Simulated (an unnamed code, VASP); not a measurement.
**CuO in VASP and in the unnamed code**

```
Cu O
1.0
     3.17953   -0.03180    0.00000
    -1.61730    2.76945    0.00000
     0.00000    0.00000    4.43149
Cu O
2 2
Cartesian
  0.0000 0.0000 0.0000
  0.0000 0.0000 2.2157
  -0.0184 1.8357 1.1079
  1.5806 0.9020 3.3236
```

The cell comes from a database or a generator and needn't be the stable form of this composition.

Alike in both runs: task single point; functional PBE; k mesh 8 × 8 × 5; occupations fermi-dirac, width 0.05 eV; no spin polarisation.

|  | VASP | unnamed code |
| --- | --- | --- |
| version | VASP 6.6.1 | unnamed code |
| potentials or method | VASP PAW PBE potentials, release 64 (Cu, O) | unnamed-code PAW |
| plane-wave cutoff (eV) | 520 | 420 |
| valence electrons in the cell | 34 | 50 |

|  | VASP | unnamed code | unnamed code less VASP |
| --- | --- | --- | --- |
| gap on the k mesh at the Fermi level (eV) | none | none | - |
| pressure (GPa) | 6.6 | 6.2 | -0.36 |
| largest component of the traceless stress (GPa) | 31.39 | 31.16 | -0.230 |
| rms of the force components (eV/Å) | 0.033 | 0.035 | +0.0023 |

Atom by atom the forces differ by 0.002 eV/Å (rms over components). A gap of «none» marks a metal or a gap that the smearing closes. With one functional, cell and mesh, what is left measures potentials, basis and numerics. The two sets of potentials don't hold the same shells in valence.

Caveats: the run has no spin polarisation; semilocal functionals often make such compounds metallic where correlation or magnetic order opens a gap, which also shifts bond lengths; the pressure holds a Pulay correction of +0.8 GPa for the finite cutoff (unnamed code).

How long it took:

- unnamed code: 4.3 s of wall time on 2 threads of an Arm Neoverse V1, started by `dft run input.yaml --threads 2 --pin off --max-ram 5632MiB --backend cpu --events-out ev --progress --plain --runs-dir out`.

Each time is that of a single run on a shared host, so it is rough. A time includes anything else that the run computed. The unnamed code was a development build.
